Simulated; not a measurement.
Molecular dynamics on a 2×2×2 supercell (16 atoms) of LaSb (rocksalt), relaxed with r2SCAN. Forces come from PBEsol in a PAW code: constant energy and volume (NVE), velocities drawn at 1300 K, steps of 3 fs. Computed, non-magnetic; the trajectory is short and the cell small, so nothing here is a converged average.

```yaml
crystal:
  lattice:
    - [0.0, 6.5627809145, 6.5627809145]
    - [6.5627809145, 0.0, 6.5627809145]
    - [6.5627809145, 6.5627809145, 0.0]
  atoms:
    - { symbol: La, position: [0.0, 0.0, 0.0] }
    - { symbol: Sb, position: [0.25, 0.25, 0.25] }
    - { symbol: La, position: [0.0, 0.0, 0.5] }
    - { symbol: Sb, position: [0.25, 0.25, 0.75] }
    - { symbol: La, position: [0.0, 0.5, 0.0] }
    - { symbol: Sb, position: [0.25, 0.75, 0.25] }
    - { symbol: La, position: [0.0, 0.5, 0.5] }
    - { symbol: Sb, position: [0.25, 0.75, 0.75] }
    - { symbol: La, position: [0.5, 0.0, 0.0] }
    - { symbol: Sb, position: [0.75, 0.25, 0.25] }
    - { symbol: La, position: [0.5, 0.0, 0.5] }
    - { symbol: Sb, position: [0.75, 0.25, 0.75] }
    - { symbol: La, position: [0.5, 0.5, 0.0] }
    - { symbol: Sb, position: [0.75, 0.75, 0.25] }
    - { symbol: La, position: [0.5, 0.5, 0.5] }
    - { symbol: Sb, position: [0.75, 0.75, 0.75] }
kpoints:
  mp_grid: { grid: [2, 2, 2] }
hamiltonian:
  xc: pbesol
scf:
  occupations: { method: fermi_dirac, width: 0.112 }
md:
  ensemble: nve
  temperature: 1300
  timestep: 3.0
  n_steps: 20
  initial_velocities: maxwell_boltzmann
  seed: 6866
```

Command: `dft run input.yaml --threads 4 --pin off --max-ram 3686MiB --backend cpu --events-out ev --progress --plain --runs-dir out`.

Q: It ran on 4 threads of Arm Neoverse V1, with other jobs on the host. About how long did it take, and how much host memory at the peak?

A: About 3.3 min, with a peak of 2.3 GiB.

```
step  t (fs)  T (K)  free energy F from step 0 (meV/atom)  kinetic energy (meV/atom)  largest force (eV/Å)
   0       0   1300                                   0.0                      157.5                  0.00
   1       3   1296                                   0.5                      157.1                  0.13
   2       6   1284                                   1.9                      155.6                  0.27
   3       9   1264                                   4.3                      153.2                  0.41
   4      12   1237                                   7.6                      149.9                  0.56
   5      15   1202                                  11.9                      145.6                  0.71
   6      18   1159                                  17.1                      140.5                  0.87
   7      21   1110                                  23.0                      134.5                  1.04
   8      24   1054                                  29.8                      127.7                  1.21
   9      27    993                                  37.3                      120.3                  1.39
  10      30    927                                  45.3                      112.3                  1.57
  11      33    857                                  53.7                      103.8                  1.75
  12      36    785                                  62.5                       95.1                  1.93
  13      39    711                                  71.4                       86.2                  2.10
  14      42    639                                  80.2                       77.4                  2.26
  15      45    568                                  88.8                       68.8                  2.40
  16      48    500                                  97.0                       60.6                  2.53
  17      51    438                                 104.6                       53.0                  2.63
  18      54    381                                 111.5                       46.2                  2.71
  19      57    332                                 117.4                       40.2                  2.75
  20      60    291                                 122.4                       35.3                  2.77
```

The temperature goes from 1300 K to 291 K in 60 fs. The atoms start on their lattice sites with kinetic energy alone, so much of it first passes into potential energy. The conserved energy stays within 0.12 meV an atom. By the last step the atoms have moved 0.23 Å in the root mean square, the drift of the whole cell taken out, 0.38 Å at most.

Positions (Å) and forces (eV/Å) at step 20:
```
La   0.015  -0.205   0.014    -0.277   1.211  -0.231
Sb   3.304   3.418   3.364    -0.108  -0.128  -0.163
La   3.379   3.437   0.143    -0.462  -1.084  -0.332
Sb   6.812   6.540   3.356    -1.166   0.328  -0.520
La   3.303   0.108   3.390    -0.221  -0.048  -0.409
Sb   6.416   3.179   6.507     0.819   0.028  -0.056
La   6.589   3.360   2.915    -0.401  -0.563   2.686
Sb   9.776   6.443   6.569     0.004   0.801   0.290
La   0.010   3.377   3.107     0.189  -0.230   0.502
Sb   3.117   6.440   6.492     0.655   0.524   0.479
La   3.467   6.823   3.430    -0.427  -1.620  -0.581
Sb   6.717   9.866   6.631    -0.605  -0.753  -1.924
La   3.330   3.257   6.708    -0.093  -0.216  -0.792
Sb   6.281   6.538   9.874     1.399   0.197  -0.263
La   6.466   6.376   6.432     0.209   0.359   0.829
Sb   9.728   9.755   9.838     0.485   1.192   0.483
```
